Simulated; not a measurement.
Geometry optimisation: input, command and trajectory.

```yaml
crystal:
  lattice:
    - [-1.9089157333, 1.9089157333, 4.6828089082]
    - [1.9089157333, -1.9089157333, 4.6828089082]
    - [1.9089157333, 1.9089157333, -4.6828089082]
  atoms:
    - { symbol: "Y", position: [0.665, 0.665, 0.0] }
    - { symbol: "Y", position: [0.335, 0.335, 0.0] }
    - { symbol: C, position: [0.0, 0.0, 0.0] }
basis:
  ecutwfc: 420
kpoints:
  mp_grid: { grid: [6, 6, 6] }
hamiltonian:
  xc: pbe
scf:
  occupations: { method: gaussian, width: 0.1 }
  lower_state_search: "off"
output:
  forces: true
  stress: true
  eigenvalues: true
relax:
  adjacent_minimum: "off"
  f_tol: 0.04
  max_steps: 70
  cell: { stress_tol: 0.4 }
```

```bash
dft run input.yaml --threads 1 --pin off --max-ram 2560MiB --backend cpu --events-out ev --progress --plain --runs-dir out
```

All numbers below come from DFT PBE, scalar-relativistic, plane waves, PAW.

Of 15 frames 10 are shown, positions in Å and forces in eV/Å; the SCF threshold varies from step to step. Steps run on the plane waves of an earlier cell, with a Pulay correction in the pressure. The basis is chosen afresh for the last frame, the zero of the energies, and at times for earlier ones too; energy and pressure step there, also at an unchanged geometry. Here that happened at step 13 (-14 meV/atom, 0.6 GPa); the frames before carry an error of that size. The mark taken_back stands on steps that the optimiser undid.

```xyz
3
Lattice="-1.9089 1.9089 4.6828 1.9089 -1.9089 4.6828 1.9089 1.9089 -4.6828" Properties=species:S:1:pos:R:3:forces:R:3 pbc="T T T" step=1 free_energy_over_end_meV_per_atom=825.09 pressure_GPa=-9.89
Y     0.0000    0.0000    6.2281    0.0000    0.0000   -1.6800
Y     0.0000    0.0000    3.1375    0.0000    0.0000    1.6800
C     0.0000    0.0000    0.0000    0.0000    0.0000    0.0000
3
Lattice="-1.7530 1.7530 4.5040 1.7530 -1.7530 4.5040 1.7530 1.7530 -4.5040" Properties=species:S:1:pos:R:3:forces:R:3 pbc="T T T" step=3 free_energy_over_end_meV_per_atom=443.56 pressure_GPa=0.22
Y     0.0000    0.0000    5.7648    0.0000    0.0000   -0.2597
Y     0.0000    0.0000    3.2433    0.0000    0.0000    0.2597
C     0.0000    0.0000    0.0000    0.0000    0.0000    0.0000
3
Lattice="-1.6988 1.6988 4.7326 1.6988 -1.6988 4.7326 1.6988 1.6988 -4.7326" Properties=species:S:1:pos:R:3:forces:R:3 pbc="T T T" step=4 free_energy_over_end_meV_per_atom=354.60 pressure_GPa=4.83
Y     0.0000    0.0000    5.9638    0.0000    0.0000    0.2298
Y     0.0000    0.0000    3.5014    0.0000    0.0000   -0.2298
C     0.0000    0.0000    0.0000    0.0000    0.0000    0.0000
3
Lattice="-1.6593 1.6593 5.1830 1.6593 -1.6593 5.1830 1.6593 1.6593 -5.1830" Properties=species:S:1:pos:R:3:forces:R:3 pbc="T T T" step=6 free_energy_over_end_meV_per_atom=185.01 pressure_GPa=3.31
Y     0.0000    0.0000    6.4423    0.0000    0.0000    0.5066
Y     0.0000    0.0000    3.9236    0.0000    0.0000   -0.5066
C     0.0000    0.0000    0.0000    0.0000    0.0000    0.0000
3
Lattice="-1.6323 1.6323 5.4171 1.6323 -1.6323 5.4171 1.6323 1.6323 -5.4171" Properties=species:S:1:pos:R:3:forces:R:3 pbc="T T T" step=7 free_energy_over_end_meV_per_atom=110.12 pressure_GPa=3.06
Y     0.0000    0.0000    6.7088    0.0000    0.0000    0.2930
Y     0.0000    0.0000    4.1254    0.0000    0.0000   -0.2930
C     0.0000    0.0000    0.0000    0.0000    0.0000    0.0000
3
Lattice="-1.5864 1.5864 5.8765 1.5864 -1.5864 5.8765 1.5864 1.5864 -5.8765" Properties=species:S:1:pos:R:3:forces:R:3 pbc="T T T" step=9 free_energy_over_end_meV_per_atom=20.38 pressure_GPa=1.86
Y     0.0000    0.0000    7.2293    0.0000    0.0000    0.0642
Y     0.0000    0.0000    4.5237    0.0000    0.0000   -0.0642
C     0.0000    0.0000    0.0000    0.0000    0.0000    0.0000
3
Lattice="-1.6066 1.6066 6.1025 1.6066 -1.6066 6.1025 1.6066 1.6066 -6.1025" Properties=species:S:1:pos:R:3:forces:R:3 pbc="T T T" step=10 free_energy_over_end_meV_per_atom=23.71 pressure_GPa=-3.04 taken_back
Y     0.0000    0.0000    7.4888    0.0000    0.0000   -0.0727
Y     0.0000    0.0000    4.7162    0.0000    0.0000    0.0727
C     0.0000    0.0000    0.0000    0.0000    0.0000    0.0000
3
Lattice="-1.5894 1.5894 5.9987 1.5894 -1.5894 5.9987 1.5894 1.5894 -5.9987" Properties=species:S:1:pos:R:3:forces:R:3 pbc="T T T" step=12 free_energy_over_end_meV_per_atom=15.47 pressure_GPa=-0.05
Y     0.0000    0.0000    7.3694    0.0000    0.0000   -0.0014
Y     0.0000    0.0000    4.6280    0.0000    0.0000    0.0014
C     0.0000    0.0000    0.0000    0.0000    0.0000    0.0000
3
Lattice="-1.5894 1.5894 5.9987 1.5894 -1.5894 5.9987 1.5894 1.5894 -5.9987" Properties=species:S:1:pos:R:3:forces:R:3 pbc="T T T" step=13 free_energy_over_end_meV_per_atom=1.18 pressure_GPa=0.53
Y     0.0000    0.0000    7.3694    0.0000    0.0000   -0.0030
Y     0.0000    0.0000    4.6280    0.0000    0.0000    0.0030
C     0.0000    0.0000    0.0000    0.0000    0.0000    0.0000
3
Lattice="-1.5882 1.5882 6.0566 1.5882 -1.5882 6.0566 1.5882 1.5882 -6.0566" Properties=species:S:1:pos:R:3:forces:R:3 pbc="T T T" step=15 free_energy_over_end_meV_per_atom=0.00 pressure_GPa=0.11
Y     0.0000    0.0000    7.4338    0.0000    0.0000   -0.0061
Y     0.0000    0.0000    4.6794    0.0000    0.0000    0.0061
C     0.0000    0.0000    0.0000    0.0000    0.0000    0.0000
```

The start puts this composition into another compound's structure type, which needn't suit it. At the end the space group is I4/mmm (tolerance 0.05 Å).

The run took 30 s on 1 thread of Intel(R) Xeon(R) 6975P-C (Granite Rapids), on a shared host, peak memory 0.38 GiB.

The k mesh is coarse.